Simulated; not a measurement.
The calculation used an electronic-structure code, DFT PBE, scalar-relativistic, plane waves, PAW. All cells share a 420 eV cutoff and Γ-centred k meshes spaced at most about 0.3 Å⁻¹ (about 0.25 or finer for metals, 2π included). No spin polarisation.

These are static total energies at zero pressure.

Two relaxed structures of Tl₂Pb:

A.

```
CELL_PARAMETERS angstrom
0.00000 3.79467 3.79467
3.79467 0.00000 3.79467
3.79467 3.79467 0.00000
ATOMIC_POSITIONS crystal
Tl 0.25000 0.25000 0.25000
Tl 0.75000 0.75000 0.75000
Pb 0.00000 0.00000 0.00000
```

B.

```
CELL_PARAMETERS angstrom
5.71924 0.00000 0.00000
-2.85962 4.95300 0.00000
0.00000 0.00000 3.37313
ATOMIC_POSITIONS crystal
Tl 0.33333 0.66667 0.50000
Tl 0.66667 0.33333 0.50000
Pb 0.00000 0.00000 0.00000
```

Question: Which would you expect to be lower, and how large is the difference?

Answer: B is lower, by 82 meV/atom. A has the fluorite type, space group Fm-3m (No. 225), 36.4 Å³/atom and no gap on its mesh; B has space group P6/mmm (No. 191), 31.9 Å³/atom and no gap. Counting all near atoms (those within 1.25 times the shortest distance at each site; a plus sign parts nearer from farther groups), A has Tl 4+6, Pb 8 and B has Tl 11, Pb 14. The denser one is the lower, and pressure would at first widen the difference. Even the lower one lies +0.03 eV/atom against the reference forms of the elements (uncorrected), so neither is stable at this level. In A, Tl has 4 Pb at 3.29 Å and 6 Tl at 3.79 Å; Pb is surrounded by 8 Tl at 3.29 Å. In B, Tl has 5 Tl at 3.30–3.37 Å and 6 Pb at 3.71 Å; Pb is surrounded by 2 Pb at 3.37 Å and 12 Tl at 3.71 Å. Both come from invented guesses.

Spin–orbit coupling, which can matter for Pb and Tl, is left out. Cells relaxed within their symmetry can be saddle points.
